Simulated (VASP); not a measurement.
Here is a VASP 6.6.1 calculation.

POSCAR

```
MgSe
1.0
    3.4298717637      0.0000000000      0.0000000000
    0.0000000000      3.4298717637      0.0000000000
    0.0000000000      0.0000000000      3.4298717637
Mg Se
1 1
Direct
    0.0000000000      0.0000000000      0.0000000000
    0.5000000000      0.5000000000      0.5000000000
```

INCAR.step1

```
ALGO     = Normal         # electronic algorithm
EDIFF    = 1E-5           # SCF threshold, eV
ENCUT    = 520            # plane-wave cutoff, eV
GGA      = PE             # functional
ISIF     = 2              # what is computed and relaxed
ISMEAR   = -1             # smearing method
LASPH    = T              # aspherical terms in the spheres
LREAL    = F              # projectors in reciprocal space
LWAVE    = T              # write WAVECAR
NBANDS   = 11             # bands
NELM     = 100            # most SCF steps
PREC     = Accurate       # precision mode
SIGMA    = 0.02           # smearing width, eV
```

INCAR.step2

```
ALGO     = Normal         # electronic algorithm
EDIFF    = 1E-7           # SCF threshold, eV
ENCUT    = 520            # plane-wave cutoff, eV
GGA      = PE             # functional
HFSCREEN = 0.2079         # screening, 1/A
ISIF     = 2              # what is computed and relaxed
ISMEAR   = -1             # smearing method
ISTART   = 1            
LASPH    = T              # aspherical terms in the spheres
LCHARG   = T              # write CHGCAR
LELF     = T              # ELF
LHFCALC  = T              # exact exchange
LREAL    = F              # projectors in reciprocal space
LVHAR    = T            
LWAVE    = F              # write WAVECAR
NBANDS   = 11             # bands
NELM     = 100            # most SCF steps
PREC     = Accurate       # precision mode
PRECFOCK = Normal       
SIGMA    = 0.02           # smearing width, eV
```

File KPOINTS:

```
k-points
0
Gamma
  4 4 4
```

Potentials or basis: VASP PAW PBE potentials, release 64 (Mg, Se).

Command:

```console
$ cat potpaw_PBE.64/Mg/POTCAR potpaw_PBE.64/Se/POTCAR > POTCAR
$ cp INCAR.step1 INCAR
$ mpirun -np 1 vasp_std > vasp.out
$ cp INCAR.step2 INCAR
$ mpirun -np 1 vasp_std > vasp.out
```

Task: Predict the band gap on the k mesh.

Result: 0.45 eV, indirect (least direct gap 0.88 eV).

Task: Predict the pressure.

Result: -0.2 GPa.

Caveat: the k mesh is coarse (spacing up to 0.46 Å⁻¹), so the values aren't converged, least of all with exact exchange; the PAW data sets were made with another functional, which shifts forces and pressure a little. A k mesh can miss the band edges.

Timing: the HSE06 single point behind this (2 atoms in its input) took 3.5 min of wall time on one MPI rank of Intel Xeon Platinum 8259CL (Skylake/Cascade Lake). The host was shared with other jobs, which can slow a run.
